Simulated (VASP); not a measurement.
# Cd, band structure: which settings are enough?

Cd, P6_3/mmc (no. 194), 2 atoms in the cell. RPBE; PAW potentials Cd (PBE set). VASP 6.6.1.

Wanted: band energies at the path's corners within 0.1 eV.

What the run is for: bands; Route: KPOINTS_OPT.

Band energies at the path's corners: the two highest filled and two next bands alone, counted from the Fermi level of the mesh, whose own shifts they hold.

POSCAR:
```
Cd
1.0
    2.9788700000      0.0000000000      0.0000000000
   -1.4894350000      2.5797770946      0.0000000000
    0.0000000000      0.0000000000      5.6176500000
Cd
2
Direct
    0.6666666667      0.3333333333      0.7500000000
    0.3333333333      0.6666666667      0.2500000000
```

The series start from Plane-wave cutoff (eV): 320; Smearing width (eV): 0.1; k-point mesh: 12 × 12 × 6; Electronic threshold (eV): 1e-6; Precision mode (PREC): Accurate; Bands in all (NBANDS): 27; Aspherical gradient terms in the spheres (LASPH): yes. Each series keeps the choices made before it, and each single choice may use up half of a tolerance.

## Plane-wave cutoff (eV)

| Plane-wave cutoff (eV) | Band energies at the path's corners, largest deviation (eV) | Time (s) |
|---|---|---|
| 220 | 0.21 | 17 |
| 280 | 0.01 | 17 |
| 320 | 0.02 | 28 |
| 360 | 0.01 | 33 |
| 440 | 0.00 | 37 |
| 550 (reference) | 0.00 | 51 |

## Smearing width (eV)

| Smearing width (eV) | Band energies at the path's corners, largest deviation (eV) | Time (s) |
|---|---|---|
| 0.4 | 0.00 | 16 |
| 0.3 | 0.01 | 17 |
| 0.2 | 0.01 | 20 |
| 0.15 | 0.01 | 18 |
| 0.1 | 0.01 | 17 |
| 0.05 (reference) | 0.00 | 16 |

These runs use the 12 × 12 × 6 mesh, and narrower widths need denser meshes.

## k-point mesh

| k-point mesh | Band energies at the path's corners, largest deviation (eV) | Time (s) |
|---|---|---|
| 5 × 5 × 2 | 0.29 | 8.9 |
| 6 × 6 × 3 | 0.40 | 9.4 |
| 7 × 7 × 4 | 0.04 | 11 |
| 9 × 9 × 4 | 0.18 | 13 |
| 12 × 12 × 6 | 0.08 | 16 |
| 14 × 14 × 7 | 0.00 | 18 |
| 17 × 17 × 8 (reference) | 0.00 | 24 |

## Electronic threshold (eV)

| Electronic threshold (eV) | Band energies at the path's corners, largest deviation (eV) | Time (s) |
|---|---|---|
| 0.001 | 0.00 | 14 |
| 0.0001 | 0.00 | 14 |
| 1e-5 | 0.00 | 17 |
| 1e-6 | 0.00 | 18 |
| 1e-7 (reference) | 0.00 | 17 |

## Precision mode (PREC)

| Precision mode (PREC) | Band energies at the path's corners, largest deviation (eV) | Time (s) |
|---|---|---|
| SingleN | 0.01 | 9.9 |
| Normal | 0.00 | 9.2 |
| Accurate (reference) | 0.00 | 14 |

## Bands in all (NBANDS)

| Bands in all (NBANDS) | Band energies at the path's corners, largest deviation (eV) | Time (s) |
|---|---|---|
| 17 | 0.00 | 5.7 |
| 18 | 0.00 | 6.1 |
| 19 | 0.00 | 6.1 |
| 21 | 0.00 | 6.7 |
| 27 | 0.00 | 9.9 |
| 37 (reference) | 0.00 | 15 |

## Aspherical gradient terms in the spheres (LASPH)

| Aspherical gradient terms in the spheres (LASPH) | Band energies at the path's corners, largest deviation (eV) | Time (s) |
|---|---|---|
| yes | 0.00 | 5.7 |
| no | 0.00 | 6.2 |

## Question

The rows run from the loosest to the tightest (no order: aspherical gradient terms in the spheres). For each series: choose the loosest value from which every tighter one stays within half of the tolerance; where there is no order, keep the first row unless others stay within half of the tolerance and take at least 30 % less time, and then take the fastest.

## Answer

- Plane-wave cutoff (eV): 280
- Smearing width (eV): 0.4
- k-point mesh: 14 × 14 × 7
- Electronic threshold (eV): 0.001
- Precision mode (PREC): SingleN
- Bands in all (NBANDS): 17
- Aspherical gradient terms in the spheres (LASPH): yes

## All choices together

| Input | Band energies at the path's corners, largest deviation (eV) | Time (s) |
|---|---|---|
| the program's defaults (naive) | 0.67 | 4.8 |
| chosen settings | 0.05 | 5.7 |
| reference settings throughout | 0.00 | 109 |

The tolerance is met.

## The input

INCAR:
```
SYSTEM = Cd
GGA = RP
ISMEAR = 2
SIGMA = 0.4
LWAVE = .False.
LCHARG = .False.
NBANDS = 17
PREC = SingleN
LASPH = .True.
LREAL = .False.
ALGO = Normal
EDIFF = 0.001
NELM = 120
GGA_COMPAT = .False.
ENCUT = 280
```

KPOINTS:
```
Automatic mesh
0
Gamma
  14 14 7
  0 0 0
```

KPOINTS_OPT:
```
path GMKGALHA,LM,KH
12
line-mode
reciprocal
 0.0000000000  0.0000000000  0.0000000000  G
 0.5000000000  0.0000000000  0.0000000000  M

 0.5000000000  0.0000000000  0.0000000000  M
 0.3333333333  0.3333333333  0.0000000000  K

 0.3333333333  0.3333333333  0.0000000000  K
 0.0000000000  0.0000000000  0.0000000000  G

 0.0000000000  0.0000000000  0.0000000000  G
 0.0000000000  0.0000000000  0.5000000000  A

 0.0000000000  0.0000000000  0.5000000000  A
 0.5000000000  0.0000000000  0.5000000000  L

 0.5000000000  0.0000000000  0.5000000000  L
 0.3333333333  0.3333333333  0.5000000000  H

 0.3333333333  0.3333333333  0.5000000000  H
 0.0000000000  0.0000000000  0.5000000000  A

 0.5000000000  0.0000000000  0.5000000000  L
 0.5000000000  0.0000000000  0.0000000000  M

 0.3333333333  0.3333333333  0.0000000000  K
 0.3333333333  0.3333333333  0.5000000000  H
```

Commands:
```
cat potpaw_PBE.64/Cd/POTCAR > POTCAR
mpirun -np 1 vasp_std > vasp.out
```

The chosen input took VASP 6.6.1 5.7 s on 1 core (Intel Xeon 6975P-C (Granite Rapids)), a shared host.

## An input that fails: damping step far too long

It ends without the result that was asked for.

Changes against the starting input:
```
- ALGO = Normal
- NELM = 120
+ ALGO = Damped
+ NELM = 99
+ TIME = 4.0
```
